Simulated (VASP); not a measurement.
## GaSb (strained wurtzite): a PBE single-point calculation in VASP

INCAR

```
NELM = 120
LCHARG = .FALSE.
LWAVE = .FALSE.
GGA = PE
SIGMA = 0.02
ISIF = 2
LASPH = .TRUE.
ENCUT = 520
LREAL = .FALSE.
IBRION = -1
EDIFF = 1E-7
ISMEAR = -1
NSW = 0
PREC = Accurate
NBANDS = 26
```

KPOINTS

```
KPOINTS created by Atomic Simulation Environment
0
Gamma
12 12 4
0 0 0
```

KPOINTS_OPT

```
special points
7
Reciprocal
0.0000000000 0.0000000000 0.0000000000 1
0.5000000000 0.0000000000 0.0000000000 1
0.3333333333 0.3333333333 0.0000000000 1
0.0000000000 0.0000000000 0.5000000000 1
0.5000000000 0.0000000000 0.5000000000 1
0.3333333333 0.3333333333 0.5000000000 1
0.0000000000 0.0000000000 -0.0367020000 1
```

POSCAR

```
Ga Sb
 1.0000000000000000
     4.3236388151701783    0.0000000000000000    0.0000000000000000
    -2.1618194075850892    3.7443810507258259    0.0000000000000000
     0.0000000000000000    0.0000000000000000    7.2979582625999999
 Ga  Sb
   2   2
Cartesian
  0.0000000000000000  2.4962540338172166  0.0134812725519608
  2.1618194075850892  1.2481270169086083  3.6624604038519610
  0.0000000000000000  2.4962540338172166  2.7232530759230391
  2.1618194075850892  1.2481270169086083  6.3722322072230391
```

VASP ran with the recommended PBE PAW datasets (36 valence electrons in the cell).

Command

```
mpirun -np 1 vasp_std
```

From OUTCAR

```
k-points           NKPTS =     57   k-points in BZ     NKDIM =     57   number of bands    NBANDS=     26

   NELECT =      36.0000    total number of electrons

   dimension x,y,z NGX =    32 NGY =   32 NGZ =   54
   dimension x,y,z NGXF=    64 NGYF=   64 NGZF=  108

  energy-cutoff  :      520.00
  volume of cell :      118.15
      direct lattice vectors                 reciprocal lattice vectors
     4.323638815  0.000000000  0.000000000     0.231286664  0.133533418  0.000000000
    -2.161819408  3.744381051  0.000000000     0.000000000  0.267066836  0.000000000
     0.000000000  0.000000000  7.297958263     0.000000000  0.000000000  0.137024626

 k-points in reciprocal lattice and weights: KPOINTS created by Atomic Simulation Env
   0.00000000  0.00000000  0.00000000       0.002
   0.08333333 -0.00000000  0.00000000       0.010
   0.16666667  0.00000000  0.00000000       0.010
   0.25000000  0.00000000  0.00000000       0.010
   0.33333333 -0.00000000  0.00000000       0.010
   0.41666667 -0.00000000  0.00000000       0.010
   0.50000000  0.00000000  0.00000000       0.005
   0.08333333  0.08333333  0.00000000       0.010
   ...

 E-fermi :   4.7004

 k-point     1 :       0.0000    0.0000    0.0000
  band No.  band energies     occupation
      1     -10.4488      2.00000
      2     -10.4281      2.00000
      3     -10.4273      2.00000
      4     -10.4273      2.00000
      5     -10.4205      2.00000
      6     -10.4205      2.00000
      7     -10.3854      2.00000
      8     -10.3854      2.00000
      9     -10.3821      2.00000
     10     -10.3821      2.00000
     11      -6.7148      2.00000
     12      -5.2749      2.00000
     13      -1.6765      2.00000
     14       3.5457      2.00000
     15       3.5457      2.00000
     16       4.2552      2.00000
     17       4.5100      1.99985
     18       4.6995      1.02160
     19       4.6996      1.02156
     20       4.9645      0.00000
     21       7.2806      0.00000
     22       7.2806      0.00000
     23       7.4275      0.00000
     24       8.9964      0.00000
     25       8.9964      0.00000
     26      10.2448      0.00000

 k-point     2 :       0.0833   -0.0000    0.0000
  band No.  band energies     occupation
      1     -10.4503      2.00000
      2     -10.4292      2.00000
      3     -10.4274      2.00000
      4     -10.4265      2.00000
      5     -10.4196      2.00000
      6     -10.4193      2.00000
      7     -10.3858      2.00000
      8     -10.3854      2.00000
      9     -10.3825      2.00000
     10     -10.3819      2.00000
     11      -6.6519      2.00000
     12      -5.2178      2.00000
     13      -1.6595      2.00000
     14       2.8643      2.00000
     15       3.4068      2.00000
     16       3.4338      2.00000
     17       4.2898      2.00000
     18       4.5878      1.99284
     19       5.3510      0.00000
     20       5.5960      0.00000
     21       7.2163      0.00000
     22       7.4433      0.00000
     23       7.6672      0.00000
     24       8.9726      0.00000
     25       9.2549      0.00000
     26      10.6565      0.00000

 k-point     3 :       0.1667    0.0000    0.0000
  band No.  band energies     occupation
      1     -10.4541      2.00000
      2     -10.4343      2.00000
      3     -10.4253      2.00000
      4     -10.4247      2.00000
      5     -10.4173      2.00000
      6     -10.4164      2.00000
      7     -10.3868      2.00000
      8     -10.3852      2.00000
      9     -10.3836      2.00000
     10     -10.3814      2.00000
     11      -6.4663      2.00000
     12      -5.0530      2.00000
     13      -1.6349      2.00000
     14       1.8840      2.00000
     15       2.2715      2.00000
     16       3.0872      2.00000
     17       4.0215      2.00000
     18       4.3092      2.00000
     19       5.6997      0.00000
     20       6.1377      0.00000
     21       7.5664      0.00000
     22       7.8199      0.00000
     23       7.9064      0.00000
     24       9.4014      0.00000
     25       9.9299      0.00000
     26      10.1001      0.00000

 k-point     4 :       0.2500    0.0000    0.0000
  band No.  band energies     occupation
      1     -10.4588      2.00000
      2     -10.4414      2.00000
      3     -10.4227      2.00000
      4     -10.4223      2.00000
      5     -10.4142      2.00000
      6     -10.4128      2.00000
      7     -10.3881      2.00000
      8     -10.3849      2.00000
      9     -10.3846      2.00000
     10     -10.3807      2.00000
     11      -6.1690      2.00000
     12      -4.8046      2.00000
     13      -1.6858      2.00000
     14       1.0864      2.00000
     15       1.1881      2.00000
     16       2.7372      2.00000
     17       3.5845      2.00000
     18       3.9837      2.00000
     19       5.7621      0.00000
     20       6.2120      0.00000
     21       7.8379      0.00000
     22       8.1584      0.00000
     23       8.2147      0.00000
     24      10.0250      0.00000
     25      10.4403      0.00000
     26      10.8548      0.00000

 k-point     5 :       0.3333   -0.0000    0.0000
  band No.  band energies     occupation
      1     -10.4631      2.00000
      2     -10.4484      2.00000
      3     -10.4203      2.00000
      4     -10.4202      2.00000
      5     -10.4113      2.00000
      6     -10.4095      2.00000
      7     -10.3896      2.00000
      8     -10.3861      2.00000
      9     -10.3836      2.00000
     10     -10.3798      2.00000
     11      -5.7865      2.00000
     12      -4.5366      2.00000
     13      -1.8837      2.00000
     14       0.1105      2.00000
     15       0.8104      2.00000
     16       2.4468      2.00000
     17       3.0650      2.00000
     18       3.7052      2.00000
     19       5.6990      0.00000
     20       6.2014      0.00000
     21       7.8900      0.00000
     22       8.2795      0.00000
     23       8.3091      0.00000
     24      10.4825      0.00000
     25      10.9028      0.00000
     26      11.1490      0.00000

 k-point     6 :       0.4167   -0.0000    0.0000
  band No.  band energies     occupation
      1     -10.4660      2.00000
      2     -10.4536      2.00000
      3     -10.4191      2.00000
      4     -10.4184      2.00000
      5     -10.4094      2.00000
      6     -10.4072      2.00000
      7     -10.3906      2.00000
      8     -10.3869      2.00000
      9     -10.3826      2.00000
     10     -10.3791      2.00000
     11      -5.3879      2.00000
     12      -4.3799      2.00000
     13      -2.0745      2.00000
     14      -0.6945      2.00000
     15       0.8216      2.00000
     16       2.2597      2.00000
     17       2.5988      2.00000
     18       3.5231      2.00000
     19       5.6204      0.00000
     20       6.1614      0.00000
     21       7.9210      0.00000
     22       8.3350      0.00000
     23       8.4521      0.00000
     24       9.8388      0.00000
     25      11.0569      0.00000
     26      12.1396      0.00000

 k-point     7 :       0.5000    0.0000    0.0000
  band No.  band energies     occupation
      1     -10.4670      2.00000
      2     -10.4555      2.00000
      3     -10.4187      2.00000
      4     -10.4178      2.00000
      5     -10.4087      2.00000
      6     -10.4063      2.00000
      7     -10.3910      2.00000
      8     -10.3872      2.00000
      9     -10.3821      2.00000
     10     -10.3788      2.00000
     11      -5.1773      2.00000
     12      -4.3783      2.00000
     13      -2.0957      2.00000
     14      -1.0538      2.00000
     15       0.8932      2.00000
     16       2.1954      2.00000
     17       2.3903      2.00000
     18       3.4602      2.00000
     19       5.5869      0.00000
     20       6.1406      0.00000
     21       7.8990      0.00000
     22       8.3325      0.00000
     23       8.7468      0.00000
     24       9.3848      0.00000
     25      11.2710      0.00000
     26      11.7595      0.00000

 k-point     8 :       0.0833    0.0833    0.0000
  band No.  band energies     occupation
      1     -10.4529      2.00000
      2     -10.4327      2.00000
      3     -10.4260      2.00000
      4     -10.4252      2.00000
      5     -10.4180      2.00000
      6     -10.4173      2.00000
      7     -10.3863      2.00000
      8     -10.3855      2.00000
      9     -10.3831      2.00000
     10     -10.3817      2.00000
     11      -6.5276      2.00000
     12      -5.1068      2.00000
     13      -1.6382      2.00000
     14       2.1693      2.00000
     15       2.5833      2.00000
     16       3.1205      2.00000
     17       4.1274      2.00000
     18       4.3294      2.00000
     19       5.7419      0.00000
     20       6.1506      0.00000
     21       7.1583      0.00000
     22       7.8231      0.00000
     23       8.0138      0.00000
     24       8.9116      0.00000
     25       9.8745      0.00000
     26      10.3356      0.00000

 ...

  Total        1.0589260      1.0589260     -0.4716671      0.0000000      0.0000000      0.0000000
  in kB       14.3597005     14.3597005     -6.3961014      0.0000000      0.0000000      0.0000000
  external PRESSURE =       7.4410998 kB  Pullay stress =       0.0000000 kB

 POSITION                                       TOTAL-FORCE (eV/Angst)
 -----------------------------------------------------------------------------------
      0.00000      2.49625      0.01348         0.000000      0.000000      0.024184
      2.16182      1.24813      3.66246        -0.000000      0.000000      0.024184
      0.00000      2.49625      2.72325         0.000000      0.000000     -0.024184
      2.16182      1.24813      6.37223        -0.000000     -0.000000     -0.024184
 -----------------------------------------------------------------------------------
    total drift:                                0.000000      0.000000     -0.001994

  FREE ENERGIE OF THE ION-ELECTRON SYSTEM (eV)
  ---------------------------------------------------
  free  energy   TOTEN  =       -14.6791883604 eV

  energy  without entropy=      -14.6790821467  energy(sigma->0) =      -14.67913525
```

```
gap between bands v and c : -0.01 eV (bands overlap: a metal)
least direct gap          : 0.00 eV
pressure                  : 0.7 GPa
largest force             : 0.02 eV/Å
```

Band v is the last that the valence electrons fill when counted band by band, and c is the next.

The run took about 2.8 min on one core of a shared host (Intel Xeon Platinum 8488C) and held 0.4 GiB at most.
